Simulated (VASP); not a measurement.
# CdSe: self-consistent run

CdSe, P3m1 (no. 156), 4 atoms in the cell. HSE06; PAW potentials Cd, Se (PBE set).

What the run is for: energy.

## Input

INCAR.step1:
```
ALGO = Normal
EDIFF = 1E-5
EFERMI = MIDGAP
ENCUT = 500
GGA = PE
GGA_COMPAT = False
ISIF = 2
ISMEAR = 0
KPAR = 4
LASPH = True
LCHARG = False
LREAL = False
LWAVE = True
NELM = 120
PREC = Accurate
SIGMA = 0.03
```

INCAR.step2, as INCAR.step1 but for:
```
- EDIFF = 1E-5
- LWAVE = True
+ EDIFF = 1E-6
+ HFSCREEN = 0.2
+ ISTART = 1
+ LHFCALC = True
+ LWAVE = False
+ PRECFOCK = Fast
```

KPOINTS:
```
Automatic mesh
0
Gamma
  6 6 4
  0 0 0
```

POSCAR:
```
CdSe
1.0
    4.3000000000      0.0000000000      0.0000000000
   -2.1500000000      3.7239092363      0.0000000000
    0.0000000000      0.0000000000      6.9498000000
Cd Se
2 2
Direct
    0.6666666700      0.3333333300      0.5000000000
    0.3333333300      0.6666666700      0.0000000000
    0.6666666700      0.3333333300      0.8850000000
    0.3333333300      0.6666666700      0.3921225100
```

Commands (each step's output is kept before the next begins):
```
cat potpaw_PBE.64/Cd/POTCAR potpaw_PBE.64/Se/POTCAR > POTCAR
cp INCAR.step1 INCAR
mpirun -np 4 vasp_std > vasp.out
cp INCAR.step2 INCAR
mpirun -np 4 vasp_std > vasp.out
```

## Result

- Pressure (GPa): 2.62
- Gap on the mesh (eV): 1.673
- Fermi level (eV): 1.262

Levels at the zone centre (eV from the valence top there):

| 1 | 2 | 3 |
|---|---|---|
| -0.036 | 0.000 | 1.673 |

The largest force is 0.529 eV/A.

VASP 6.6.1 took 1019 s on 4 cores (Intel Xeon 6975P-C (Granite Rapids)), a shared host.
